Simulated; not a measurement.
Level of theory: DFT PBE, scalar-relativistic, plane waves, PAW. All cells share a 420 eV cutoff and Γ-centred k meshes spaced at most about 0.3 Å⁻¹ (2π included). No spin polarisation in the final relaxations.

All energies are static (0 K, no zero-point motion). All come from trial cells, and lower structures may exist.

Question: These unrelaxed guesses for Sn₃PbS₄ are each relaxed within their symmetry. Order them by the energy at which they end, lowest first.
A.

```xyz
8
Lattice="5.9593 0.0000 0.0000 0.0000 4.1899 0.0000 0.0000 0.0000 8.3960" Properties=species:S:1:pos:R:3 pbc="T T T"
Sn    4.5547    0.0000    5.2348
Sn    1.5751    2.0949    7.3592
Sn    1.4046    2.0949    3.1612
Pb    4.3843    0.0000    1.0368
S     4.7361    2.0949    7.1228
S     4.2029    2.0949    2.9248
S     1.2232    0.0000    1.2732
S     1.7565    0.0000    5.4712
```

B.

```xyz
8
Lattice="4.2006 0.0000 0.0000 0.0000 4.2006 0.0000 0.0000 0.0000 11.8810" Properties=species:S:1:pos:R:3 pbc="T T T"
Sn    0.0000    0.0000    2.9703
Sn    2.1003    2.1003    5.9405
Sn    0.0000    0.0000    8.9108
Pb    2.1003    2.1003    0.0000
S     0.0000    0.0000    0.0000
S     2.1003    2.1003    2.9703
S     0.0000    0.0000    5.9405
S     2.1003    2.1003    8.9108
```

Answer: A (ends in Pm, 0 meV/atom), B (ends in P4/mmm, 23 meV/atom).

No dispersion correction is applied, so the spacing and binding between layers, chains or molecules are poorly described (Pm), and this can change margins and order among such cells. Spin–orbit coupling, which can matter for Pb, is left out. Cells relaxed within their symmetry can be saddle points. Some structure types and database cells were kept out of the candidates from the start, so a known form may be missing.

Of two of the runs behind this (PBE cell relaxation; inputs of 8 atoms), the shorter took 5.2 min of wall time and the longer 6.5 min, on one thread of AMD EPYC (Zen 3). Launch command: `dft run input.yaml --threads 1 --pin off --max-ram 2560MiB --backend cpu --events-out ev --progress --plain --runs-dir out`. The hosts were shared, so the times are rough. The program was a development build.
